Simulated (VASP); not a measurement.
# InGaAs2 (R3m) in VASP: a series of runs

The runs below take InGaAs2 through band structure, with PBEsol, LDA, HSE06.

Everything below comes from runs of VASP 6.6.1. Logs are shortened: lines on timing, memory, paths and dates and some standing lists are left out, and cuts for length are marked.

**1. Starting point**

Symmetry: R3m, No. 160, trigonal system. Conventional cell: a = 4.236 Å, b = 4.236 Å, c = 19.940 Å, α = 90.00°, β = 90.00°, γ = 120.00°. In (site symmetry 3m) has 4 As at 2.61 to 2.63 Å as nearest neighbours. Ga (site symmetry 3m) has 4 As at 2.44 to 2.54 Å as nearest neighbours. Around As (site symmetry 3m) lie 1 Ga at 2.44 Å and 3 In at 2.61 Å. As (site symmetry 3m) is surrounded by 3 Ga at 2.54 Å and 1 In at 2.63 Å.

The cell comes from a database or a generator and needn't be the stable form of this composition.

**2. Band structure, PBEsol**

POSCAR

```
InGaAs2                                 
1.0
    0.0000000001     -2.9951662710     -2.9951662711
   -2.9951662710      0.0000000001     -2.9951662711
    2.8390246139      2.8390246139     -5.8341908751
  In              Ga              As            
     1     1     2
Direct
     0.5003994831221812    0.5003994831221812    0.4988015506334668
     0.0016349757808493    0.0016349757808493    0.9950950726574842
     0.8792644234148926    0.8792644234148926    0.3622067297550268
     0.3687011176820771    0.3687011176820771    0.8938966469540223
```

INCAR.step1

```
SYSTEM = InGaAs2
PREC = Accurate
ENCUT = 520
EDIFF = 1E-6
ISMEAR = 0
SIGMA = 0.02
LREAL = .False.
LASPH = .True.
NELM = 60
ALGO = Fast
ISIF = 2
LWAVE = .False.
LCHARG = .True.
GGA = PS
```

KPOINTS.step1

```
regular mesh
0
Gamma
  3 3 3
  0 0 0
```

INCAR.step2

```
SYSTEM = InGaAs2
PREC = Accurate
ENCUT = 520
EDIFF = 1E-6
ISMEAR = 0
SIGMA = 0.05
LREAL = .False.
LASPH = .True.
NELM = 60
ALGO = Fast
ISIF = 2
LWAVE = .False.
LCHARG = .False.
GGA = PS
ICHARG = 11
```

KPOINTS.step2

```
path GLB1,BZGX,QFP1Z,LP
20
line-mode
reciprocal
 0.0000000000  0.0000000000  0.0000000000  G
 0.0000000000 -0.5000000000  0.0000000000  L

 0.0000000000 -0.5000000000  0.0000000000  L
 0.3750000001 -0.3125000000  0.1875000000  B1

 0.3125000000 -0.3125000000  0.5000000000  B
 0.0000000000  0.0000000000  0.5000000000  Z

 0.0000000000  0.0000000000  0.5000000000  Z
 0.0000000000  0.0000000000  0.0000000000  G

 0.0000000000  0.0000000000  0.0000000000  G
 0.3437500000 -0.3437500000  0.0000000000  X

 0.3437500000 -0.3125000000  0.3437500000  Q
 0.5000000000  0.0000000000  0.5000000000  F

 0.5000000000  0.0000000000  0.5000000000  F
 0.4687499999  0.0000000000  0.6562500000  P1

 0.4687499999  0.0000000000  0.6562500000  P1
 0.0000000000  0.0000000000  0.5000000000  Z

 0.0000000000 -0.5000000000  0.0000000000  L
 0.0000000000 -0.4687499999  0.3437500000  P
```

Potentials or basis: VASP PAW PBE potentials, release 64 (In_d, Ga_d, As).

Started as:

```sh
> cat potpaw_PBE.64/In_d/POTCAR potpaw_PBE.64/Ga_d/POTCAR potpaw_PBE.64/As/POTCAR > POTCAR
> cp INCAR.step1 INCAR
> cp KPOINTS.step1 KPOINTS
> mpirun -np 1 vasp_std > vasp.out
> cp INCAR.step2 INCAR
> cp KPOINTS.step2 KPOINTS
> mpirun -np 1 vasp_std > vasp.out
```

OUTCAR:

```text
SYSTEM = InGaAs2
   PREC = Accurate
   ENCUT = 520
   EDIFF = 1E-6
   ISMEAR = 0
   LREAL = .False.
   LASPH = .True.
   NELM = 60
   ISIF = 2
   GGA = PS
   ICHARG = 11

 ion  position               nearest neighbor table
   1  0.500  0.500  0.499-   3 2.61   3 2.61   3 2.61   4 2.63
   2  0.002  0.002  0.995-   3 2.44   4 2.54   4 2.54   4 2.54
   3  0.879  0.879  0.362-   2 2.44   1 2.61   1 2.61   1 2.61
   4  0.369  0.369  0.894-   2 2.54   2 2.54   2 2.54   1 2.63

  LATTYP: Found a trigonal (rhomboedric) cell.
 ALAT       =     7.0822245616
 COS(alpha) =     0.8211444230

  Lattice vectors:

 A1 = (   2.8390246138,   5.8341908849,  -2.8390246040)
 A2 = (   5.8341908849,   2.8390246138,  -2.8390246040)
 A3 = (   2.8390246139,   2.8390246139,  -5.8341908751)

Analysis of symmetry for initial positions (statically):
=====================================================================
 Subroutine PRICEL returns:
 Original cell was already a primitive cell.

 Routine SETGRP: Setting up the symmetry group for a
 trigonal (rhombohedral) supercell.

 Subroutine GETGRP returns: Found  6 space group operations
 (whereof  6 operations were pure point group operations)
 out of a pool of 12 trial point group operations.

The static configuration has the point symmetry C_3v.

Analysis of symmetry for dynamics (positions and initial velocities):
=====================================================================
 Subroutine PRICEL returns:
 Original cell was already a primitive cell.

 Routine SETGRP: Setting up the symmetry group for a
 trigonal (rhombohedral) supercell.

 Subroutine GETGRP returns: Found  6 space group operations
 (whereof  6 operations were pure point group operations)
 out of a pool of 12 trial point group operations.

The dynamic configuration has the point symmetry C_3v.

 Subroutine INISYM returns: Found  6 space group operations
 (whereof  6 operations are pure point group operations),
 and found     1 'primitive' translations

----------------------------------------------------------------------------------------

                                     Primitive cell

  volume of cell :     103.2765

  direct lattice vectors                    reciprocal lattice vectors
     0.000000000 -2.995166271 -2.995166271     0.082335738 -0.251535543 -0.082335738
    -2.995166271  0.000000000 -2.995166271    -0.251535543  0.082335738 -0.082335738
     2.839024614  2.839024614 -5.834190875     0.086864067  0.086864067 -0.086864067

  length of vectors
[... 83 lines left out ...]
   IBRION =     -1    ionic relax: 0-MD 1-quasi-New 2-CG
   NFREE  =      0    steps in history (QN), initial steepest desc. (CG)
   ISIF   =      2    stress and relaxation
   ISYM   =      2    0-nonsym 1-usesym 2-fastsym
   POTIM  = 0.5000    time-step for ionic-motion
   TEBEG  =    0.0;   TEEND  =   0.0 temperature during run
   PSTRESS=    0.0 pullay stress
   NELECT =      36.0000    total number of electrons
   NUPDOWN=      -1.0000    fix difference up-down
   EMIN   =  10.00;   EMAX   =-10.00  energy-range for DOS
   EFERMI =   0.00;   METHOD = LEGACY
   ISMEAR =     0;   SIGMA  =   0.05  broadening in eV -4-tet -1-fermi 0-gaus
   EFERMI_NEDOS =   21; number of points for ismear=-14 and -15
   IALGO  =     68    algorithm
   IMIX   =      4    mixing-type and parameters
     AMIX     =   0.40;   BMIX     =  1.00
     AMIX_MAG =   1.60;   BMIX_MAG =  1.00
  volume/ion in A,a.u.               =      25.82       174.24
  Fermi-wavevector in a.u.,A,eV,Ry     =   1.152148  2.177245 18.060999  1.327446
  Thomas-Fermi vector in A             =   2.288801
   LORBIT       =      0    0 simple, 1 ext, 2 COOP (PROOUT), +10 PAW based schemes
   GGA     = PS    functional components
   LHFCALC =     F    Hartree Fock is set to
   AEXX    =    0.0000 exact exchange contribution
   IVDW    =     0    specifies the selected vdW correction
   LEPSILON=     F    determine dielectric tensor
   LRPA    =     F    only Hartree local field effects (RPA)
 non-spin polarized calculation
 RMM-DIIS sequential band-by-band and
 Gauss-broadening in eV      SIGMA  =   0.05
  energy-cutoff  :      520.00
  volume of cell :      103.28
 maximum number of plane-waves:      2810
 NGX is ok and might be reduce to    32

 number of electron      36.0000015 magnetization

 Free energy of the ion-electron system (eV)
  ---------------------------------------------------
  ext. energy  EPLUGINS =         0.00000000
  ---------------------------------------------------
  free energy    TOTEN  =       -15.61904300 eV

  energy without entropy =      -15.61888944  energy(sigma->0) =      -15.61896622

 E-fermi :   3.9889     XC(G=0):  -9.3673

 val. band max:        3.9186298930   @ k =   0.0543  -0.0543   0.0000
 cond. band min:       4.0671503838   @ k =   0.0000   0.0000   0.0000
 fundamental gap:      0.1485204908
 Fermi energy:         3.9889296062

 k-point     1 :       0.0000    0.0000    0.0000
  band No.  band energies     occupation
      1     -10.9362      2.00000
      2     -10.8602      2.00000
      3     -10.8602      2.00000
      4     -10.8183      2.00000
      5     -10.8183      2.00000
      6     -10.4927      2.00000
[... 589 lines left out ...]
     21       8.3598      0.00000
     22       8.6569      0.00000

 [... further k-points ...]

------------------------ aborting loop because EDIFF is reached ----------------------------------------

  FORCE on cell =-STRESS in cart. coord.  units (eV):
  Direction    XX          YY          ZZ          XY          YZ          ZX
  --------------------------------------------------------------------------------------
  -------------------------------------------------------------------------------------
  Total        2.1033655      2.1033655      2.1033655     -0.5194290      0.5194290      0.5194290
  in kB       32.6304912     32.6304912     32.6304912     -8.0581445      8.0581445      8.0581445
  external PRESSURE =      32.6304912 kB  Pullay stress =       0.0000000 kB

 VOLUME and BASIS-vectors are now :
 -----------------------------------------------------------------------------
  energy-cutoff  :      520.00
  volume of cell :      103.28
      direct lattice vectors                 reciprocal lattice vectors
     0.000000000 -2.995166271 -2.995166271     0.082335738 -0.251535543 -0.082335738
    -2.995166271  0.000000000 -2.995166271    -0.251535543  0.082335738 -0.082335738
     2.839024614  2.839024614 -5.834190875     0.086864067  0.086864067 -0.086864067

 POSITION                                       TOTAL-FORCE (eV/Angst)
 -----------------------------------------------------------------------------------
     -0.08267     -0.08267     -5.90766         0.100172      0.100172     -0.100172
      2.82020      2.82020     -5.81537         0.055209      0.055209     -0.055209
     -1.60523     -1.60523     -7.38027        -0.167829     -0.167829      0.167829
      1.43347      1.43347     -7.42381         0.012449      0.012449     -0.012449
 -----------------------------------------------------------------------------------
    total drift:                               -0.019502     -0.019502      0.013094

  FREE ENERGIE OF THE ION-ELECTRON SYSTEM (eV)
  ---------------------------------------------------
  free  energy   TOTEN  =       -15.6190430006 eV

  energy  without entropy=      -15.6188894352  energy(sigma->0) =      -15.61896622
```

OSZICAR.step1:

```text
N       E                     dE             d eps       ncg     rms          rms(c)
DAV:   1     0.270919158790E+03    0.27092E+03   -0.17643E+04   264   0.206E+03
DAV:   2     0.141092155138E+02   -0.25681E+03   -0.25148E+03   264   0.453E+02
DAV:   3    -0.163613234110E+02   -0.30471E+02   -0.30261E+02   324   0.148E+02
DAV:   4    -0.174787613688E+02   -0.11174E+01   -0.11153E+01   308   0.294E+01
DAV:   5    -0.175188763818E+02   -0.40115E-01   -0.40107E-01   372   0.543E+00    0.555E+00
RMM:   6    -0.170240159727E+02    0.49486E+00   -0.89815E-01   336   0.761E+00    0.301E+00
RMM:   7    -0.169700231662E+02    0.53993E-01   -0.74497E-01   350   0.371E+00    0.895E-01
RMM:   8    -0.169617681660E+02    0.82550E-02   -0.70137E-02   357   0.321E+00    0.284E-01
RMM:   9    -0.169630157367E+02   -0.12476E-02   -0.19993E-02   385   0.113E+00    0.137E-01
RMM:  10    -0.169635109157E+02   -0.49518E-03   -0.51790E-03   424   0.550E-01    0.108E-01
RMM:  11    -0.169637570284E+02   -0.24611E-03   -0.15066E-03   412   0.257E-01    0.443E-02
RMM:  12    -0.169638153072E+02   -0.58279E-04   -0.83170E-04   446   0.150E-01    0.475E-02
RMM:  13    -0.169638363199E+02   -0.21013E-04   -0.25646E-04   419   0.860E-02    0.539E-02
RMM:  14    -0.169638548226E+02   -0.18503E-04   -0.19227E-04   330   0.493E-02    0.739E-02
RMM:  15    -0.169638629500E+02   -0.81274E-05   -0.72301E-05   312   0.427E-02    0.300E-02
RMM:  16    -0.169638603720E+02    0.25780E-05   -0.41590E-05   304   0.284E-02    0.115E-02
RMM:  17    -0.169638606114E+02   -0.23936E-06   -0.13289E-05   300   0.198E-02    0.687E-03
RMM:  18    -0.169638612922E+02   -0.68084E-06   -0.84785E-06   257   0.134E-02
   1 F= -.16963861E+02 E0= -.16963861E+02  d E =-.126666E-10
```

Wall time 4 min (1 thread of Intel Xeon Platinum 8488C (Sapphire Rapids), shared host); peak memory 0.56 GiB.

What came out:

| Property | Result |
| --- | --- |
| Band gap on the k mesh | 0.17 eV, direct |
| Band gap along the path | 0.15 eV, indirect (least direct gap 0.17 eV) |

Levels at the corners of the path, in eV from the valence-band top:
| point | band 14 | band 15 | band 16 | band 17 | band 18 | band 19 | band 20 | band 21 | band 22 |
| --- | --- | --- | --- | --- | --- | --- | --- | --- | --- |
| Γ | -1.27 | -1.27 | -0.59 | -0.02 | -0.02 | 0.15 | 0.74 | 3.54 | 3.55 |
| L | -5.46 | -2.93 | -2.83 | -2.15 | -1.70 | 1.61 | 2.40 | 4.48 | 4.77 |
| L | -5.46 | -2.93 | -2.83 | -2.15 | -1.70 | 1.61 | 2.40 | 4.48 | 4.77 |
| B1 | -5.70 | -3.47 | -3.26 | -1.93 | -1.71 | 2.51 | 2.63 | 4.46 | 4.97 |
| B | -5.70 | -3.47 | -3.26 | -1.93 | -1.71 | 2.51 | 2.63 | 4.46 | 4.99 |
| Z | -3.59 | -1.01 | -1.01 | -0.49 | -0.49 | 0.29 | 1.46 | 4.10 | 4.10 |
| Z | -3.59 | -1.01 | -1.01 | -0.49 | -0.49 | 0.29 | 1.46 | 4.10 | 4.10 |
| Γ | -1.27 | -1.27 | -0.59 | -0.02 | -0.02 | 0.15 | 0.74 | 3.54 | 3.55 |
| Γ | -1.27 | -1.27 | -0.59 | -0.02 | -0.02 | 0.15 | 0.74 | 3.54 | 3.55 |
| X | -5.69 | -3.61 | -3.17 | -2.07 | -1.68 | 2.27 | 3.43 | 4.22 | 4.75 |
| Q | -5.69 | -3.61 | -3.17 | -2.07 | -1.68 | 2.27 | 3.43 | 4.22 | 4.75 |
| F | -5.92 | -2.60 | -2.29 | -0.99 | -0.91 | 0.80 | 1.38 | 1.84 | 4.56 |
| F | -5.92 | -2.60 | -2.29 | -0.99 | -0.91 | 0.80 | 1.38 | 1.84 | 4.56 |
| P1 | -5.78 | -2.51 | -2.40 | -1.62 | -1.13 | 1.19 | 1.74 | 2.21 | 4.41 |
| P1 | -5.78 | -2.51 | -2.40 | -1.62 | -1.13 | 1.19 | 1.74 | 2.21 | 4.43 |
| Z | -3.59 | -1.01 | -1.01 | -0.49 | -0.49 | 0.29 | 1.46 | 4.10 | 4.10 |
| L | -5.46 | -2.93 | -2.83 | -2.15 | -1.70 | 1.61 | 2.40 | 4.49 | 4.78 |
| P | -5.78 | -2.51 | -2.40 | -1.62 | -1.13 | 1.19 | 1.74 | 2.21 | 4.41 |

Caveat: the k mesh is coarse (spacing up to 0.58 Å⁻¹), so the values aren't converged; the log is that of the step along the path at fixed density, whose energy, stress, charges and moments have no meaning; the PAW data sets were made with another functional, which shifts forces and pressure a little; spin-orbit coupling is left out, which moves the levels of the heavy elements. Expect the measured gap to be larger: semilocal functionals such as PBEsol lack the derivative discontinuity.

**3. Band structure, LDA**

This run uses another cell than the first one, of 24.73 Å³/atom, 0.958 times its volume.

POSCAR

```
InGaAs2                                 
1.0
    0.0000000000     -2.9132511144     -2.9132511145
   -2.9132511144      0.0000000000     -2.9132511145
    2.9133172200      2.9133172200     -5.8265683248
  In              Ga              As            
     1     1     2
Direct
     0.4993096616123056    0.4993096616123056    0.5020710151631091
     0.0002526207490410    0.0002526207490410    0.9992421377528532
     0.8802331391894807    0.8802331391894807    0.3593005824318350
     0.3702045784491728    0.3702045784491728    0.8893862646522025
```

INCAR.step1

```
PREC = Accurate
ENCUT = 300
EDIFF = 1E-6
ISMEAR = 0
SIGMA = 0.02
LREAL = F
LASPH = T
NELM = 80
ALGO = Normal
ISIF = 2
LWAVE = F
LCHARG = T
```

KPOINTS.step1

```
Automatic mesh
0
Gamma
  5 5 5
```

INCAR.step2

```
PREC = Accurate
ENCUT = 300
EDIFF = 1E-6
ISMEAR = 0
SIGMA = 0.05
LREAL = F
LASPH = T
NELM = 80
ALGO = Normal
ISIF = 2
LWAVE = F
LCHARG = F
ICHARG = 11
```

Edit KPOINTS.step2 of step 2 so:

```diff
@@ -1,3 +1,3 @@
 path GLB1,BZGX,QFP1Z,LP
-20
+10
 line-mode
```

Potentials or basis: VASP PAW LDA potentials, release 64 (In_d, Ga_d, As).

Started as:

```sh
> cat potpaw_LDA.64/In_d/POTCAR potpaw_LDA.64/Ga_d/POTCAR potpaw_LDA.64/As/POTCAR > POTCAR
> cp INCAR.step1 INCAR
> cp KPOINTS.step1 KPOINTS
> mpirun -np 1 vasp_std > vasp.out
> cp INCAR.step2 INCAR
> cp KPOINTS.step2 KPOINTS
> mpirun -np 1 vasp_std > vasp.out
```

Run time: 41 s. Hardware: 1 thread of Intel Xeon Platinum 8488C (Sapphire Rapids), shared host; peak memory 0.2 GiB.

It converged, with:

```yaml
Band_gap_along_the_path: none (metal or under the smearing width)
```

Levels at the corners of the path, in eV from the Fermi level:
```tsv
point	band 16	band 17	band 18	band 19	band 20	band 21
Γ	-0.42	-0.09	0.00	0.00	0.97	3.58
L	-3.12	-2.29	-1.75	1.61	2.47	4.21
L	-3.12	-2.29	-1.75	1.61	2.47	4.21
B1	-3.49	-2.22	-2.01	2.24	2.36	4.65
B	-3.49	-2.22	-2.01	2.24	2.36	4.65
Z	-1.04	-0.44	-0.44	0.52	1.74	4.11
Z	-1.04	-0.44	-0.44	0.52	1.74	4.11
Γ	-0.42	-0.09	0.00	0.00	0.97	3.58
Γ	-0.42	-0.09	0.00	0.00	0.97	3.58
X	-3.42	-2.34	-1.99	2.00	3.21	3.94
Q	-3.42	-2.34	-1.99	2.00	3.21	3.94
F	-2.65	-1.19	-1.10	0.68	1.28	1.68
F	-2.65	-1.19	-1.10	0.68	1.28	1.68
P1	-2.61	-1.90	-1.23	1.15	1.61	2.00
P1	-2.61	-1.90	-1.23	1.15	1.61	2.00
Z	-1.04	-0.44	-0.44	0.52	1.74	4.11
L	-3.12	-2.29	-1.75	1.61	2.47	4.21
P	-2.61	-1.90	-1.23	1.15	1.61	2.00
```

Caveat: the cutoff is under 1.25 times the usual one of these potentials, so pressure, stress and relaxed cells hold a basis-set (Pulay) error; the log is that of the step along the path at fixed density, whose energy, stress, charges and moments have no meaning; spin-orbit coupling is left out, which moves the levels of the heavy elements.

**4. Band structure, PBEsol**

This run uses another cell than the first one, of 25.45 Å³/atom, 0.986 times its volume.

POSCAR

```
InGaAs2                                 
1.0
    0.0000000000     -2.9388372662     -2.9388372662
   -2.9388372662      0.0000000000     -2.9388372662
    2.9492481152      2.9492481152     -5.8880853715
  In              Ga              As            
     1     1     2
Direct
     0.4993288339048327    0.4993288339048327    0.5020134982855147
     0.0000631295374393    0.0000631295374393    0.9998106113876699
     0.8802419810460499    0.8802419810460499    0.3592740568619918
     0.3703660555116780    0.3703660555116780    0.8889018334648237
```

INCAR.step1

```
SYSTEM = InGaAs2
PREC = Accurate ; ENCUT = 520
EDIFF = 1E-6 ; ISMEAR = 0
SIGMA = 0.02 ; LREAL = .FALSE.
LASPH = .TRUE. ; NELM = 100
ALGO = Normal ; ISIF = 2
LWAVE = .FALSE. ; LCHARG = .TRUE.
GGA = PS ; NBANDS = 26
KPAR = 4
```

KPOINTS.step1

```
Automatic mesh
0
G
  9 9 9
  0 0 0
```

INCAR.step2

```
SYSTEM = InGaAs2
PREC = Accurate ; ENCUT = 520
EDIFF = 1E-6 ; ISMEAR = 0
SIGMA = 0.05 ; LREAL = .FALSE.
LASPH = .TRUE. ; NELM = 100
ALGO = Normal ; ISIF = 2
LWAVE = .FALSE. ; LCHARG = .FALSE.
GGA = PS ; NBANDS = 26
ICHARG = 11 ; KPAR = 4
```

Edit KPOINTS.step2 of step 3 so:

```diff
@@ -1,3 +1,3 @@
 path GLB1,BZGX,QFP1Z,LP
-10
+20
 line-mode
```

Potentials or basis: VASP PAW PBE potentials, release 64 (In_d, Ga_d, As).

Started as:

```sh
> cat potpaw_PBE.64/In_d/POTCAR potpaw_PBE.64/Ga_d/POTCAR potpaw_PBE.64/As/POTCAR > POTCAR
> cp INCAR.step1 INCAR
> cp KPOINTS.step1 KPOINTS
> mpirun -np 4 vasp_std > vasp.out
> cp INCAR.step2 INCAR
> cp KPOINTS.step2 KPOINTS
> mpirun -np 4 vasp_std > vasp.out
```

It took 53 s on 4 MPI ranks of Intel Xeon 6975P-C (Granite Rapids), shared host; peak memory 0.58 GiB.

The run converged. Its results:

```
Band gap along the path : none (metal or under the smearing width)
```

Levels at the corners of the path, in eV from the Fermi level:
```tsv
point	band 15	band 16	band 17	band 18	band 19	band 20	band 21	band 22
Γ	-1.22	-0.45	-0.13	0.00	0.00	0.98	3.60	3.60
L	-3.13	-3.02	-2.21	-1.68	1.65	2.49	4.14	4.34
L	-3.13	-3.02	-2.21	-1.68	1.65	2.49	4.14	4.34
B1	-3.64	-3.36	-2.16	-1.94	2.24	2.35	4.59	4.95
B	-3.64	-3.36	-2.16	-1.94	2.24	2.35	4.59	4.95
Z	-1.00	-1.00	-0.41	-0.41	0.53	1.74	4.11	4.11
Z	-1.00	-1.00	-0.41	-0.41	0.53	1.74	4.11	4.11
Γ	-1.22	-0.45	-0.13	0.00	0.00	0.98	3.60	3.60
Γ	-1.22	-0.45	-0.13	0.00	0.00	0.98	3.60	3.60
X	-3.75	-3.30	-2.26	-1.92	2.01	3.14	3.93	4.96
Q	-3.75	-3.30	-2.26	-1.92	2.01	3.14	3.93	4.96
F	-2.60	-2.57	-1.16	-1.06	0.67	1.34	1.71	4.47
F	-2.60	-2.57	-1.16	-1.06	0.67	1.34	1.71	4.47
P1	-2.65	-2.52	-1.85	-1.19	1.18	1.63	2.01	4.30
P1	-2.65	-2.52	-1.85	-1.19	1.18	1.63	2.01	4.30
Z	-1.00	-1.00	-0.41	-0.41	0.53	1.74	4.11	4.11
L	-3.13	-3.02	-2.21	-1.68	1.65	2.49	4.14	4.34
P	-2.65	-2.52	-1.85	-1.19	1.18	1.63	2.01	4.30
```

Caveat: the log is that of the step along the path at fixed density, whose energy, stress, charges and moments have no meaning; the PAW data sets were made with another functional, which shifts forces and pressure a little; spin-orbit coupling is left out, which moves the levels of the heavy elements.

(Continued in part 2 of 2.)
